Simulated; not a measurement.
The calculation used an electronic-structure code, DFT PBE, scalar-relativistic, plane waves, PAW. All cells share a 420 eV cutoff and Γ-centred k meshes spaced about 0.3 Å⁻¹ or finer (0.25 for metals, 2π included). No spin polarisation.

All energies are static (0 K, no zero-point motion).

Two forms of Cu4Ru were relaxed alike.

A.

```xyz
5
Lattice="-1.2887 1.2887 9.3312 1.2887 -1.2887 9.3312 1.2887 1.2887 -9.3312" Properties=species:S:1:pos:R:3 pbc="T T T"
Cu    0.0000    0.0000   14.8924
Cu    0.0000    0.0000    7.3751
Cu    0.0000    0.0000    3.7699
Cu    0.0000    0.0000   11.2872
Ru    0.0000    0.0000    0.0000
```

B.

```xyz
5
Lattice="1.3068 0.7545 10.5610 -1.3068 0.7545 10.5610 0.0000 -1.5089 10.5610" Properties=species:S:1:pos:R:3 pbc="T T T"
Cu    0.0000    0.0000    6.3149
Cu    0.0000    0.0000   18.9398
Cu    0.0000    0.0000   25.3680
Cu    0.0000    0.0000   12.7431
Ru    0.0000    0.0000    0.0000
```

Task: Which placement of the atoms is lower in energy, and by how much?

Result: B is lower, by 13 meV/atom. The two share one framework of sites and differ in which element sits where. A has Cu and Ru ordered on fcc sites, space group I4/mmm (No. 139), 12.4 Å³/atom and no gap on its mesh; B has Cu and Ru ordered on fcc sites, space group R-3m (No. 166), 12.5 Å³/atom and no gap. Counting all near atoms (those within 1.25 times the shortest distance at each site), A and B both have Cu 12, Ru 12. Even the lower one lies +0.13 eV/atom against the reference forms of the elements (uncorrected), so neither is stable at this level. Both come from trial cells of a structure search, whose lowest cell (P-3m1, 12.5 Å³/atom) lies 67 meV/atom below the lower of the two.

The k mesh leaves some 4 meV/atom of noise in the energy of each metallic cell. Trial moments fell under 0.15 μB along the way in I4/mmm; another start might hold them. Cells relaxed within their symmetry can be saddle points.

Wall times, where recorded: PBE single point (5 atoms), 81 s; PBE cell relaxation (3 runs, 5 to 15 atoms), 2.7 to 5.8 min each. They ran on one thread of Arm Neoverse V2. Launch command: `dft run input.yaml --threads 1 --pin off --max-ram 2560MiB --backend cpu --events-out ev --progress --plain --runs-dir out`. Each time covers all that its run computed. The hosts were shared, and the program was a development build.
